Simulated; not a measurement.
Method: DFT PBE, scalar-relativistic, plane waves, PAW. All cells share a 420 eV cutoff and Γ-centred k meshes spaced about 0.3 Å⁻¹ or finer (0.25 for metals, 2π included). No spin polarisation in the final relaxations.

Temperature and zero-point effects are left out. All come from trial cells, and lower structures may exist.

Question: These unrelaxed guesses for Si7N are each relaxed within their symmetry. Order them by the energy at which they end, lowest first.
A.

```
Si N
1.0
     7.40000    0.00000    0.00000
    -3.70000    6.40859    0.00000
     0.00000    0.00000    6.10000
Si N
14 2
Direct
  0.33333 0.66667 0.87500
  0.66667 0.83333 0.00000
  0.16667 0.83333 0.00000
  0.16667 0.33333 0.00000
  0.33333 0.16667 0.87500
  0.83333 0.66667 0.87500
  0.83333 0.16667 0.87500
  0.66667 0.33333 0.37500
  0.83333 0.66667 0.50000
  0.33333 0.16667 0.50000
  0.83333 0.16667 0.50000
  0.16667 0.33333 0.37500
  0.16667 0.83333 0.37500
  0.66667 0.83333 0.37500
  0.33333 0.66667 0.53000
  0.66667 0.33333 0.03000
```

B.

```
Si N
1.0
     3.72500    2.15063    6.06667
    -3.72500    2.15063    6.06667
     0.00000   -4.30126    6.06667
Si N
14 2
Direct
  0.43750 0.43750 0.43750
  0.56250 0.56250 0.56250
  0.43750 0.93750 0.43750
  0.56250 0.06250 0.56250
  0.56250 0.56250 0.06250
  0.43750 0.43750 0.93750
  0.93750 0.93750 0.43750
  0.43750 0.93750 0.93750
  0.93750 0.43750 0.93750
  0.56250 0.06250 0.06250
  0.06250 0.06250 0.56250
  0.06250 0.56250 0.06250
  0.93750 0.43750 0.43750
  0.06250 0.56250 0.56250
  0.08800 0.08800 0.08800
  0.91200 0.91200 0.91200
```

C.

```
Si N
1.0
     5.33166    0.00000    0.00000
     0.00000    5.33166    0.00000
     0.00000    0.00000    5.33166
Si N
7 1
Cartesian
  1.3469 1.3469 1.3469
  0.0000 2.6658 2.6658
  2.6658 2.6658 0.0000
  2.6658 0.0000 2.6658
  3.9848 1.3469 3.9848
  3.9848 3.9848 1.3469
  1.3469 3.9848 3.9848
  0.0000 0.0000 0.0000
```

Answer: B (ends in R-3m, 0 meV/atom), A (ends in P6_3mc, 46 meV/atom), C (ends in P-43m, 121 meV/atom). Even the lowest end lies +0.03 eV/atom against the elements.

With atoms moved at random, R-3m and P6_3mc came back. Without a clear test, and held by symmetry: P-43m. Some structure types and database cells were kept out of the candidates from the start, so a known form may be missing.

Cost: 6 of the runs behind this (PBE cell relaxation; inputs of 8 to 16 atoms) took 2.6 to 47 s of wall time each (median 14 s), on one thread of AMD EPYC 9R45 (Zen 5). Launch command: `dft run input.yaml --threads 1 --pin off --max-ram 2560MiB --backend cpu --events-out ev --progress --plain --runs-dir out`. The hosts were shared, so the times are rough. The program was a development build.
